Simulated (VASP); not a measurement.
# C: stacking-fault energies

C, Fd-3m (no. 227), 14 atoms in the cell. PBE, tilted supercell; PAW potentials C (PBE set).

Layers: 7; Slip plane: (111); Slip vector: 1/6<112>.

## Input

INCAR.step1:
```
SYSTEM = C
ALGO = Normal
EDIFF = 1E-7
EDIFFG = -0.005
ENCUT = 600
IBRION = 2
ISIF = 3
ISMEAR = 0
KPAR = 4
LASPH = .True.
LCHARG = .False.
LREAL = .False.
LWAVE = .False.
NELM = 100
NSW = 30
PREC = Accurate
SIGMA = 0.05
```

INCAR.step2:
```
SYSTEM = C
ALGO = Normal
EDIFF = 1E-6
ENCUT = 640
ISMEAR = 0
KPAR = 4
LASPH = .True.
LCHARG = .False.
LREAL = .False.
LWAVE = .False.
NCORE = 1
NELM = 100
PREC = Accurate
SIGMA = 0.05
```

INCAR.step3, as INCAR.step2 but for:
```
+ EDIFFG = -0.02
+ IBRION = 2
+ NSW = 20
```

KPOINTS.step1:
```
k-points
0
Gamma
  11 11 11
```

KPOINTS.step2:
```
Automatic mesh
0
Gamma
  11 11 2
  0 0 0
```

POSCAR.step1:
```
C
1.0
    0.0000000000      1.7833700000      1.7833700000
    1.7833700000      0.0000000000      1.7833700000
    1.7833700000      1.7833700000      0.0000000000
C
2
Direct
    0.2500000000      0.2500000000      0.2500000000
    0.0000000000      0.0000000000      0.0000000000
```

POSCAR.step2:
```
C
1.0
    1.7857859314     -1.7857859314      0.0000000000
    0.0000000000      1.7857859314     -1.7857859314
    8.9289296572      8.9289296572      7.1431437258
C
14
Direct
    0.5714285710      0.1428571430      0.0178592860
    0.5357142860      0.0714285710      0.1250021430
    0.8571428570      0.7142857140      0.1607164290
    0.8214285710      0.6428571430      0.2678592860
    0.1428571430      0.2857142860      0.3035735710
    0.1071428570      0.2142857140      0.4107164290
    0.4285714290      0.8571428570      0.4464307140
    0.3928571430      0.7857142860      0.5535735710
    0.7142857140      0.4285714290      0.5892878570
    0.6785714290      0.3571428570      0.6964307140
    0.0000000000      0.0000000000      0.7321450000
    0.9642857140      0.9285714290      0.8392878570
    0.2857142860      0.5714285710      0.8750021430
    0.2500000000      0.5000000000      0.9821450000
```

POSCAR.step3:
```
C
1.0
    1.7857859314     -1.7857859314      0.0000000000
    0.0000000000      1.7857859314     -1.7857859314
    8.6312986686      9.0777451515      7.2919592201
C
14
Selective dynamics
Direct
    0.5744051190      0.1443454170      0.0178592860  F F T
    0.5565479760      0.0818454170      0.1250021430  F F T
    0.8839289290      0.7276787500      0.1607164290  F F T
    0.8660717860      0.6651787500      0.2678592860  F F T
    0.1934527380      0.3110120830      0.3035735710  F F T
    0.1755955950      0.2485120830      0.4107164290  F F T
    0.5029765480      0.8943454170      0.4464307140  F F T
    0.4851194050      0.8318454170      0.5535735710  F F T
    0.8125003570      0.4776787500      0.5892878570  F F T
    0.7946432140      0.4151787500      0.6964307140  F F T
    0.1220241670      0.0610120830      0.7321450000  F F T
    0.1041670240      0.9985120830      0.8392878570  F F T
    0.4315479760      0.6443454170      0.8750021430  F F T
    0.4136908330      0.5818454170      0.9821450000  F F T
```

POSCAR.step4:
```
C
1.0
    1.7857859314     -1.7857859314      0.0000000000
    0.0000000000      1.7857859314     -1.7857859314
    8.3336676801      9.2265606458      7.4407747144
C
14
Selective dynamics
Direct
    0.5773816670      0.1458336900      0.0178592860  F F T
    0.5773816670      0.0922622620      0.1250021430  F F T
    0.9107150000      0.7410717860      0.1607164290  F F T
    0.9107150000      0.6875003570      0.2678592860  F F T
    0.2440483330      0.3363098810      0.3035735710  F F T
    0.2440483330      0.2827384520      0.4107164290  F F T
    0.5773816670      0.9315479760      0.4464307140  F F T
    0.5773816670      0.8779765480      0.5535735710  F F T
    0.9107150000      0.5267860710      0.5892878570  F F T
    0.9107150000      0.4732146430      0.6964307140  F F T
    0.2440483330      0.1220241670      0.7321450000  F F T
    0.2440483330      0.0684527380      0.8392878570  F F T
    0.5773816670      0.7172622620      0.8750021430  F F T
    0.5773816670      0.6636908330      0.9821450000  F F T
```

POSCAR.step5:
```
C
1.0
    1.7857859314     -1.7857859314      0.0000000000
    0.0000000000      1.7857859314     -1.7857859314
    8.0360366915      9.3753761401      7.5895902086
C
14
Selective dynamics
Direct
    0.5803582140      0.1473219640      0.0178592860  F F T
    0.5982153570      0.1026791070      0.1250021430  F F T
    0.9375010710      0.7544648210      0.1607164290  F F T
    0.9553582140      0.7098219640      0.2678592860  F F T
    0.2946439290      0.3616076790      0.3035735710  F F T
    0.3125010710      0.3169648210      0.4107164290  F F T
    0.6517867860      0.9687505360      0.4464307140  F F T
    0.6696439290      0.9241076790      0.5535735710  F F T
    0.0089296430      0.5758933930      0.5892878570  F F T
    0.0267867860      0.5312505360      0.6964307140  F F T
    0.3660725000      0.1830362500      0.7321450000  F F T
    0.3839296430      0.1383933930      0.8392878570  F F T
    0.7232153570      0.7901791070      0.8750021430  F F T
    0.7410725000      0.7455362500      0.9821450000  F F T
```

POSCAR.step6:
```
C
1.0
    1.7857859314     -1.7857859314      0.0000000000
    0.0000000000      1.7857859314     -1.7857859314
    7.7384057029      9.5241916344      7.7384057029
C
14
Selective dynamics
Direct
    0.5833347620      0.1488102380      0.0178592860  F F T
    0.6190490480      0.1130959520      0.1250021430  F F T
    0.9642871430      0.7678578570      0.1607164290  F F T
    0.0000014290      0.7321435710      0.2678592860  F F T
    0.3452395240      0.3869054760      0.3035735710  F F T
    0.3809538100      0.3511911900      0.4107164290  F F T
    0.7261919050      0.0059530950      0.4464307140  F F T
    0.7619061900      0.9702388100      0.5535735710  F F T
    0.1071442860      0.6250007140      0.5892878570  F F T
    0.1428585710      0.5892864290      0.6964307140  F F T
    0.4880966670      0.2440483330      0.7321450000  F F T
    0.5238109520      0.2083340480      0.8392878570  F F T
    0.8690490480      0.8630959520      0.8750021430  F F T
    0.9047633330      0.8273816670      0.9821450000  F F T
```

Commands (each step's output is kept before the next begins):
```
cat potpaw_PBE.64/C/POTCAR > POTCAR
cp INCAR.step1 INCAR
cp KPOINTS.step1 KPOINTS
cp POSCAR.step1 POSCAR
mpirun -np 4 vasp_std > vasp.out
rm WAVECAR CHG
cp INCAR.step2 INCAR
cp KPOINTS.step2 KPOINTS
cp POSCAR.step2 POSCAR
mpirun -np 4 vasp_std > vasp.out
rm WAVECAR CHG
cp INCAR.step3 INCAR
cp POSCAR.step3 POSCAR
mpirun -np 4 vasp_std > vasp.out
rm WAVECAR CHG
cp POSCAR.step4 POSCAR
mpirun -np 4 vasp_std > vasp.out
rm WAVECAR CHG
cp POSCAR.step5 POSCAR
mpirun -np 4 vasp_std > vasp.out
rm WAVECAR CHG
cp POSCAR.step6 POSCAR
mpirun -np 4 vasp_std > vasp.out
```

## Result

- Stable fault (mJ/m²): 272
- Highest of the places run (mJ/m²): 5420
- Fault area a cell (Å²): 5.524

Energy along the slip:

| Share of the slip vector | mJ/m² |
|---|---|
| 0.00 | 0 |
| 0.25 | 3463 |
| 0.50 | 5420 |
| 0.75 | 3610 |
| 1.00 | 272 |

Limits: the atoms relax along the third lattice vector alone, which leans a little with the slip; the slip tilts the cell and so moves its k mesh: energies under about 10 mJ/m² aren't resolved.

VASP 6.6.1 took 1411 s on 4 cores (Intel Xeon 6975P-C (Granite Rapids)), a shared host.
